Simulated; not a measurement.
**LaSi2 (ThSi2 type): how the settings move a single-point run**

Question: which choices in the input matter for LaSi2 (ThSi2 type)?

Program: an electronic-structure code. Level of theory: reference: DFT PBE, spin-orbit coupling, plane waves, PAW. These are calculated values, not measurements.

1 further run of the same task is left out (it didn't finish).

## (1) The starting structure

The structure is tetragonal, space group I4_1/amd (No. 141). Conventional cell: a = 4.332 Å, b = 4.332 Å, c = 13.916 Å, α = 90.00°, β = 90.00°, γ = 90.00°. La (site symmetry -4m2) is surrounded by 12 Si at 3.16 to 3.28 Å. Si (site symmetry 2mm) has 3 Si at 2.36 to 2.44 Å and 6 La at 3.16 to 3.28 Å as nearest neighbours.

Coordinates:

```xyz
6
Lattice="-2.1659 2.1659 6.9578 2.1659 -2.1659 6.9578 2.1659 2.1659 -6.9578" Properties=species:S:1:pos:R:3 pbc="T T T"
La    0.0000    0.0000    0.0000
La    0.0000    2.1659    3.4789
Si    0.0000    0.0000    5.7771
Si    2.1659    0.0000    2.2982
Si    2.1659    0.0000    4.6597
Si    0.0000    0.0000    8.1386
```

## (2) Reference

Contents of input.yaml:

```yaml
crystal:
  lattice:
    - [-2.1658560299, 2.1658560299, 6.9578198592]
    - [2.1658560299, -2.1658560299, 6.9578198592]
    - [2.1658560299, 2.1658560299, -6.9578198592]
  atoms:
    - { symbol: La, position: [0.0, 0.0, 0.0] }
    - { symbol: La, position: [0.75, 0.25, 0.5] }
    - { symbol: Si, position: [0.4151487874, 0.4151487874, 0.0] }
    - { symbol: Si, position: [0.1651487874, 0.6651487874, 0.5] }
    - { symbol: Si, position: [0.3348512126, 0.8348512126, 0.5] }
    - { symbol: Si, position: [0.5848512126, 0.5848512126, 0.0] }
basis:
  ecutwfc: 420
  ecutrho_ratio: 4
kpoints:
  mp_grid: { grid: [10, 10, 10] }
  band_path:
    path:
      - [[0.0, 0.0, 0.0], [0.0, 0.0, 0.5], [0.25, 0.25, 0.25], [0.0, 0.5, 0.0], [0.0, 0.0, 0.0], [0.5, 0.5, -0.5], [0.27422439, 0.72577561, -0.27422439]]
      - [[-0.27422439, 0.27422439, 0.27422439], [0.0, 0.0, 0.0]]
      - [[0.0, 0.0, 0.5], [-0.04844878, 0.04844878, 0.5]]
      - [[0.5, 0.5, -0.04844878], [0.5, 0.5, -0.5]]
    npoints: 10
hamiltonian:
  xc: pbe
scf:
  occupations: { method: gaussian, width: 0.05 }
  n_extra_bands: 42
output:
  forces: true
  stress: true
  eigenvalues: true
  populations: true
  hubbard: { sites: [{ species: La, l: f }] }
  dos: { projected: true, de: 0.02, nscf_kmesh: { grid: [15, 15, 15] } }
  bader: false
  write_density: true
  write_potential: true
  elf: true
  volumetric_format: npy
magnetization:
  noncollinear: true
  spin_orbit: true
checkpoint:
  read: start.run
  write: ck
  compress: false
  write_wavefunctions: false
  write_every: 100000
```

Command:

```
$ dft run input.yaml --threads 4 --pin off --max-ram 8192MiB --backend cpu --events-out ev --progress --plain --runs-dir out
```

## (3) Variant: xc revpbe, occupations.method tetrahedron, preconditioner kerker_dos, width left out

Contents of input.yaml:

```yaml
crystal:
  lattice:
    - [-2.1658560299, 2.1658560299, 6.9578198592]
    - [2.1658560299, -2.1658560299, 6.9578198592]
    - [2.1658560299, 2.1658560299, -6.9578198592]
  atoms:
    - { symbol: La, position: [0.0, 0.0, 0.0] }
    - { symbol: La, position: [0.75, 0.25, 0.5] }
    - { symbol: Si, position: [0.4151487874, 0.4151487874, 0.0] }
    - { symbol: Si, position: [0.1651487874, 0.6651487874, 0.5] }
    - { symbol: Si, position: [0.3348512126, 0.8348512126, 0.5] }
    - { symbol: Si, position: [0.5848512126, 0.5848512126, 0.0] }
basis:
  ecutwfc: 420
  ecutrho_ratio: 4
kpoints:
  mp_grid: { grid: [10, 10, 10] }
hamiltonian:
  xc: revpbe
scf:
  occupations: { method: tetrahedron }
  mixing: { preconditioner: kerker_dos }
output:
  forces: true
  stress: true
magnetization:
  noncollinear: true
  spin_orbit: true
```

## (4) Variant: xc_grid 1, mp_grid.grid [7, 7, 7]

Contents of input.yaml:

```yaml
crystal:
  lattice:
    - [-2.1658560299, 2.1658560299, 6.9578198592]
    - [2.1658560299, -2.1658560299, 6.9578198592]
    - [2.1658560299, 2.1658560299, -6.9578198592]
  atoms:
    - { symbol: La, position: [0.0, 0.0, 0.0] }
    - { symbol: La, position: [0.75, 0.25, 0.5] }
    - { symbol: Si, position: [0.4151487874, 0.4151487874, 0.0] }
    - { symbol: Si, position: [0.1651487874, 0.6651487874, 0.5] }
    - { symbol: Si, position: [0.3348512126, 0.8348512126, 0.5] }
    - { symbol: Si, position: [0.5848512126, 0.5848512126, 0.0] }
basis:
  ecutwfc: 420
  ecutrho_ratio: 4
  xc_grid: 1
kpoints:
  mp_grid: { grid: [7, 7, 7] }
hamiltonian:
  xc: pbe
scf:
  occupations: { method: gaussian, width: 0.05 }
output:
  forces: true
  stress: true
magnetization:
  noncollinear: true
  spin_orbit: true
```

## (5) Changed: ecutwfc 25.7 Ry, lower_state_search light, mixing.algorithm broyden, mixing.beta 0.9, mixing.ndim 2

Contents of input.yaml:

```yaml
crystal:
  lattice:
    - [-2.1658560299, 2.1658560299, 6.9578198592]
    - [2.1658560299, -2.1658560299, 6.9578198592]
    - [2.1658560299, 2.1658560299, -6.9578198592]
  atoms:
    - { symbol: La, position: [0.0, 0.0, 0.0] }
    - { symbol: La, position: [0.75, 0.25, 0.5] }
    - { symbol: Si, position: [0.4151487874, 0.4151487874, 0.0] }
    - { symbol: Si, position: [0.1651487874, 0.6651487874, 0.5] }
    - { symbol: Si, position: [0.3348512126, 0.8348512126, 0.5] }
    - { symbol: Si, position: [0.5848512126, 0.5848512126, 0.0] }
basis:
  ecutwfc: "25.7 Ry"
  ecutrho_ratio: 4
kpoints:
  mp_grid: { grid: [10, 10, 10] }
hamiltonian:
  xc: pbe
scf:
  occupations: { method: gaussian, width: 0.05 }
  lower_state_search: light
  mixing: { algorithm: broyden, beta: 0.9, ndim: 2 }
output:
  forces: true
  stress: true
  write_density: true
  write_potential: true
  elf: true
  volumetric_format: npy
magnetization:
  noncollinear: true
  spin_orbit: true
```

## (6) Changing settings: ecutwfc 36.7 Ry, n_extra_bands 8, dr2_threshold 1.0e-08

Contents of input.yaml:

```yaml
crystal:
  lattice:
    - [-2.1658560299, 2.1658560299, 6.9578198592]
    - [2.1658560299, -2.1658560299, 6.9578198592]
    - [2.1658560299, 2.1658560299, -6.9578198592]
  atoms:
    - { symbol: La, position: [0.0, 0.0, 0.0] }
    - { symbol: La, position: [0.75, 0.25, 0.5] }
    - { symbol: Si, position: [0.4151487874, 0.4151487874, 0.0] }
    - { symbol: Si, position: [0.1651487874, 0.6651487874, 0.5] }
    - { symbol: Si, position: [0.3348512126, 0.8348512126, 0.5] }
    - { symbol: Si, position: [0.5848512126, 0.5848512126, 0.0] }
basis:
  ecutwfc: "36.7 Ry"
  ecutrho_ratio: 4
kpoints:
  mp_grid: { grid: [10, 10, 10] }
hamiltonian:
  xc: pbe
scf:
  occupations: { method: gaussian, width: 0.05 }
  n_extra_bands: 8
  convergence: { dr2_threshold: 1.0e-08 }
output:
  forces: true
  stress: true
magnetization:
  noncollinear: true
  spin_orbit: true
```

**Question.** What will these runs give? Wanted: for each run, ending; energy change; pressure; gap; force.

**Answer**, as computed:

| run | ending | energy change | pressure (GPa) | gap (eV) | force (eV/Å) | cycles | time |
| --- | --- | --- | --- | --- | --- | --- | --- |
| reference | converged | 0 | 0.0 | 0.00 | 0.00 | - | 2.5 min |
| 1: xc revpbe, occupations.method tetrahedron, preconditioner kerker_dos, width left out | converged | not comparable | 1.2 | 0.00 | 0.01 | 7 | 19 s |
| 2: xc_grid 1, mp_grid.grid [7, 7, 7] | converged | +2.0 meV/atom | 0.2 | 0.00 | 0.01 | 7 | 6.8 s |
| 3: ecutwfc 25.7 Ry, lower_state_search light, mixing.algorithm broyden, mixing.beta 0.9, mixing.ndim 2 | converged | +3.5 meV/atom | 0.0 | 0.00 | 0.00 | 7 | 22 s |
| 4: ecutwfc 36.7 Ry, n_extra_bands 8, dr2_threshold 1.0e-08 | converged | -0.2 meV/atom | 0.0 | 0.00 | 0.00 | 8 | 27 s |

Times don't compare one to one where runs were asked for different outputs or read a saved state (see the inputs); cycles may leave out searches for a lower state.

Residual by cycle in the longest SCF loop of each run; runs are numbered as in the table. The quantity is the density residual dr2, in eV.

| cycle | reference | run 1 | run 2 | run 3 | run 4 |
| --- | --- | --- | --- | --- | --- |
| 1 | 3.3e-10 | 0.601 | 0.53 | 0.539 | 0.538 |
| 2 | 7.9e-11 | 0.34 | 0.297 | 0.0444 | 0.304 |
| 3 | - | 0.00407 | 0.00323 | 0.002 | 0.00322 |
| 4 | - | 4.1e-4 | 3.8e-4 | 2.5e-4 | 3.5e-4 |
| 5 | - | 1.6e-5 | 1.5e-5 | 2.6e-5 | 1.5e-5 |
| 6 | - | 8.3e-7 | 6.6e-7 | 8.7e-7 | 7.1e-7 |
| 7 | - | 6.2e-8 | 5.0e-8 | 8.5e-8 | 5.1e-8 |
| 8 | - | - | - | - | 1.4e-9 |

Of the converged runs whose energies compare with the reference's, «ecutwfc 25.7 Ry, lower_state_search light, mixing.algorithm broyden, mixing.beta 0.9, mixing.ndim 2» moves the energy most (+3.5 meV/atom) and «ecutwfc 36.7 Ry, n_extra_bands 8, dr2_threshold 1.0e-08» least (-0.2 meV/atom). Run 3 ran under the cutoff that the potentials recommend, as the log warns, so basis error is mixed into its values.

Run times: 5 timed runs behind this (inputs of 6 atoms) needed 6.8 s to 2.5 min of wall time each (median 22 s), on 4 threads of Intel Xeon 6975P-C (Granite Rapids). The hosts were shared with other jobs. The program was a development build.
